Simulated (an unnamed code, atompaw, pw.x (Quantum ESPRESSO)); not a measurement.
**Zr: does the PAW (atompaw) potential hold in the solid?**

- Element: Zr
- Generator: atompaw 4.2.0.5
- Type: PAW
- Functional: PBE
- Relativity: scalar-relativistic
- Frozen core: [Kr]
- Valence charge: 4
- Reference configuration: 4d2 5s2 5p0
- Partial waves: 5s (bound): rc 3.00 bohr; 5s channel at 0.05 Ry: rc 3.00 bohr; 5p (bound, empty): rc 3.00 bohr; 5p channel at 0.45 Ry: rc 3.00 bohr; 4d (bound): rc 2.95 bohr; 4d channel at 0.2 Ry: rc 3.00 bohr; 4f channel at 0.05 Ry: rc 3.00 bohr
- Local potential: bessel scheme, radius 2.00 bohr
- Core correction: smooth core density matched at 1.95 bohr
- Augmentation charge: besselshape compensation charge, radius 2.50 bohr; PAW radius 3.00 bohr; waves and projectors: custom polynom2 7 10 vanderbiltortho

Crystal test: fcc Zr in pw.x 7.5, no spin, 13³ k-points, Fermi–Dirac smearing 0.01 Ry, cutoffs 45/450 Ry. The reference is all-electron LAPW (unnamed code) with the same functional, mesh and smearing; V0 and B0 come from Birch–Murnaghan fits to the pressures at five volumes. Errors are pseudo minus all-electron; Δ is the rms difference of the E(V) curves that follow from these fits, minima aligned, over ±6 % about the mean V0. Mesh and smearing are coarse, so the numbers serve the comparison and aren't converged zero-temperature values; the lattice is a test structure that the element need not adopt.

All-electron: a0 = 4.534 Å (V0 = 23.31 Å³/atom), B0 = 89.0 GPa.

**Question.** How far does the potential miss the all-electron equation of state?

**Answer.** mean pressure error (GPa): +1.01; a0 (Å): 4.550; a0 error (%): +0.34; B0 error (%): +4.4; Δ (meV/atom): 4.9.

```
V (Å³/atom)  P all-electron (GPa)  P pseudo (GPa)
     22.068                  5.32            6.71
     22.648                  2.68            3.87
     23.229                  0.31            1.30
     23.810                 -1.83           -1.01
     24.390                 -3.75           -3.07
```

**Question.** At the middle volume, how do free energy and pressure move when the wave cutoff is lowered (ecutrho held at 450 Ry)?

**Answer.**

| cutoff (Ry) | shift of F (meV/atom) | shift of P (GPa) |
| --- | --- | --- |
| 20 | +42.5 | -0.68 |
| 27 | +13.5 | +0.14 |
| 36 | +2.2 | -0.04 |

The run at the middle volume (84 k-points, 8 iterations) took about 11 s on one core of a shared host (AMD EPYC 9R45 96-Core Processor, 96 threads, 376 GiB, load 33).
